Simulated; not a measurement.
# HBr: settings compared

Launch command:

```bash
dft run input.yaml --threads 1 --pin off --max-ram 2560MiB --backend cpu --events-out ev --progress --plain --runs-dir out
```

Input:

```yaml
crystal:
  lattice:
    - [-2.76481102, 0.02522203, 2.79717066]
    - [2.95290576, -0.08297962, 2.98526641]
    - [-0.10820066, 5.62155142, -0.05775759]
  atoms:
    - { symbol: H, position: [0.980265, 0.983437, 0.026606] }
    - { symbol: H, position: [0.519983, 0.51775, 0.516382] }
    - { symbol: Br, position: [0.970067, 0.987511, 0.517062] }
    - { symbol: Br, position: [0.47745, 0.504403, 0.005697] }
kpoints:
  mp_grid: { grid: [5, 4, 3], shift: [0.5, 0.5, 0.0] }
magnetization:
  spin_polarized: false
scf:
  occupations: { method: fermi_dirac }
hamiltonian:
  pseudopotentials: { kind: paw }
  xc: r2scan
basis:
  ecutwfc: 500
output:
  forces: true
  stress: true
  eigenvalues: true
```

Origin of the cell: a known structure type with other elements, at an estimated volume, so it need not be a known compound.

The smearing width isn't typed, so it takes its default of 0.1 eV.

Output of this run (shortened):

```
Pseudopotentials: kind: paw
Pseudopotential: H, paw, valence charge 1, recommended cutoff 500 eV (meta_gga), H.paw
Pseudopotential: Br, paw, valence charge 7, recommended cutoff 500 eV (meta_gga), Br.paw
Functional definition: r2SCAN
  exchange = r2scan_x(k0 = k0, k1 = k1, a1 = a1)
  correlation = r2scan_c
Crystal: 4 atoms, lattice volume = 92.789 Å³
Basis set: ecut = 500 eV, 2371 PW (Γ), exchange–correlation on 120×128×180 points (64 copies of the dense FFT grid, shifted against one another)
Bands: 12, of which v1, the nominal top of the filled ones, is band 8 counted from 1 (7 counted from 0)
Symmetry: 1 space group operations
Space group: P1 (ITA 1), of the structure as read, at distance tolerance 4.5e-5 Å
[… 6 lines left out …]
Initial density: superposition of atomic densities (neutral atoms: chi_scale 0, normalization atom), corrected by the library's trained network
Functional: x = r2scan, c = r2scan; τ floored in thin density (d = 2e-4 eV/Å³)
SCF iter   1: F=—  HF=-5612.623452 eV  Δρ=1.11e-2  dr2=1.90e-1  dr2_τ=6.94e-3
SCF iter   2: F=—  HF=-5612.646929 eV  Δρ=1.82e-3  dr2=2.88e-3  dr2_τ=1.50e-3
SCF iter   3: F=—  HF=-5612.650184 eV  Δρ=9.39e-4  dr2=8.48e-4  dr2_τ=1.85e-5
SCF iter   4: F=—  HF=-5612.649693 eV  Δρ=4.54e-4  dr2=2.51e-4  dr2_τ=3.66e-6
SCF iter   5: F=—  HF=-5612.649471 eV  Δρ=1.30e-4  dr2=3.08e-5  dr2_τ=6.93e-7
SCF iter   6: F=—  HF=-5612.649461 eV  Δρ=2.37e-5  dr2=8.00e-7  dr2_τ=2.08e-8
SCF iter   7: F=—  HF=-5612.649462 eV  Δρ=1.37e-5  dr2=2.67e-7  dr2_τ=6.50e-9
SCF iter   8: F=-5612.649462 eV  HF=-5612.649462 eV  Δρ=4.24e-6  dr2=3.01e-8  dr2_τ=4.44e-10
SCF 1 converged in 8 iterations: F = -5612.649462 eV  dr2 = 3.01e-8
SCF converged after 8 iterations
Free energy (F): -5612.649462 eV
Harris-Foulkes:  -5612.649462 eV  (|F-HF|=1.47e-8)
Internal energy: -5612.608412 eV  (E = F + TS)
E sigma→0 (E₀):  -5612.628937 eV
Entropy (-TS):   -0.041050 eV (-10.262 meV/atom)
Fermi energy:    -0.536332 eV
--- Per-component energies (eV) ---
  E_band       = -80.834569
  E_kinetic    = 276.961337
  E_local      = -478.074692  (includes V_loc(G=0)·N_el)
  E_nonlocal   = 140.459076
  E_hartree    = 115.039077
  E_xc         = -508.854009
  E_vxc        = -240.444345  (∫ρ·V_xc dr)
  E_paw        = -4541.314812  (= ΣΔE_a)
  E_vpaw       = -22.541260  (= ΣTr[D̂ρ^β])
  E_aug_tail   = -0.000426  (compensation charges beyond the density's cutoff)
  E_vtau       = 12.725673  (kinetic-family band-sum trace: ∫τ·v_τ [+ j·A + Jᵃ·Aᵃ] dr)
  E_ewald      = -616.507575
  E_core_change = -0.316387  (= ΣΔE_core)
  E_smearing   = -0.041050  (= −TS)
  Σ components = -5612.649462   (vs F -5612.649462, Δ=0.00e0)
--- Forces (eV/Å), atoms counted from 1 ---
  atom   1  H     -0.277142     0.222875    -0.187007
  atom   2  H     -0.106305     0.256211     0.710149
  atom   3  Br     0.145002    -0.312566    -0.668422
  atom   4  Br     0.238493    -0.166532     0.145239
  max |Σ_I F_I| component: 4.70e-5 eV/Å
--- Stress (GPa, compression-positive) ---
       -7.385468       0.539542      -1.028948
        0.539542      -8.878004       0.304693
       -1.028948       0.304693      -7.893057
  P = ⅓ Tr σ = -8.0522 GPa (-80.522 kbar)
```

The same input was run again with these changes:

1. `scf.convergence.dr2_threshold` default → 1.0e-06
2. `basis.xc_grid` default → 2; `scf.initial_density.chi_scale` default → 0.0
3. `magnetization` { spin_polarized: false } → { spin_polarized: true } (starts: random); typed moments: H1 2, H2 -4, Br3 -4, Br4 -2
4. `scf.mixing.preconditioner` default → ldos; `scf.lower_state_search` default → "off"

```tsv
run	end	SCF iterations	P (GPa)	max force component (eV/Å)	moment (μB)	ΔE(σ→0) (meV/atom)
base	converged	8	-8.05	0.710	–	0
1	converged	6	-8.05	0.710	–	0.00
2	converged	9	-8.05	0.710	–	0.00
3	converged	31	-7.53	0.681	0.02	-2.78
4	converged	7	-8.05	0.710	–	0.00
```

Energies are compared only where functional, datasets, charge and starting cell are the same.

Caveats of the base run: the k mesh is coarse if the cell is a metal.

Run 1: the SCF threshold is loose for forces.
Run 3: a starting moment was lost; one start, so the magnetic state may not be the lowest.

Time of the base run: 11 s on 1 thread of Intel(R) Xeon(R) Platinum 8259CL CPU @ 2.50GHz (Skylake/Cascade Lake), on a shared host, peak memory 0.54 GiB, from the program's own first density.
